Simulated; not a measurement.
# Quadrupolar parameters in Ta₂C under strain

The cell is an entry of the Crystallography Open Database (COD), relaxed with PBE at fixed cell and then changed (z stretched by 1 %, ions relaxed).

```yaml
crystal:
  lattice:
    - [3.10590, 0.00000, 0.00000]
    - [-1.55295, 2.68979, 0.00000]
    - [0.00000, 0.00000, 4.99586]
  atoms:
    - { symbol: Ta, position: [0.33333, 0.66667, 0.25283] }
    - { symbol: Ta, position: [0.66667, 0.33333, 0.74717] }
    - { symbol: C, position: [0.00000, 0.00000, 0.00000] }
```

Atoms are numbered from 1 in the order listed; like atoms form one site, named after its first atom.

All values are calculated (DFT, PBE, plane waves and PAW, scalar-relativistic, 420 eV cutoff, Γ-centred 17×17×10 k-points, Fermi–Dirac smearing 0.05 eV), not measured.

Conventions: |V_zz| ≥ |V_yy| ≥ |V_xx|, η = (V_xx − V_yy)/V_zz, C_Q = eQV_zz/h. ν_Q = 3|C_Q|/[2I(2I − 1)].

Ta-181: I = 7/2, Q = 3170 mb. Nuclear quadrupole moments: year-2017 set (Pyykkö).

```json
{"site": "Ta", "atoms (order as listed)": "1, 2", "first shell": "3 C at 2.19 Å", "C_Q (MHz)": "-542", "η": "0.00", "ν_Q (MHz)": "38.7"}
```

An axis of threefold or higher order runs through Ta, so V_zz lies along it and η is zero.

C has no stable isotope with a ground-state quadrupole moment in the table, so these sites are left out.

With no gap above 0.1 eV, as in a metal, the gradients converge slowly in k; expect changes of a tenth or more on a denser mesh. Without spin–orbit coupling the gradients at and beside Ta can be off by some per cent, at some sites by more. With these PAW files V_zz is typically within 2 to 3 % of all-electron values, but misses above 10 % occur on Ta.

Cost: the run behind this (3 atoms in its input) took 46 s on one thread of Intel Xeon Platinum 8259CL (Skylake/Cascade Lake), with a peak memory of 0.62 GiB. Launch command: `dft run input.yaml --threads 1 --pin off --max-ram 3072MiB --backend cpu --events-out ev --progress --plain --runs-dir out`. The host was shared with other jobs. The program was a development build.
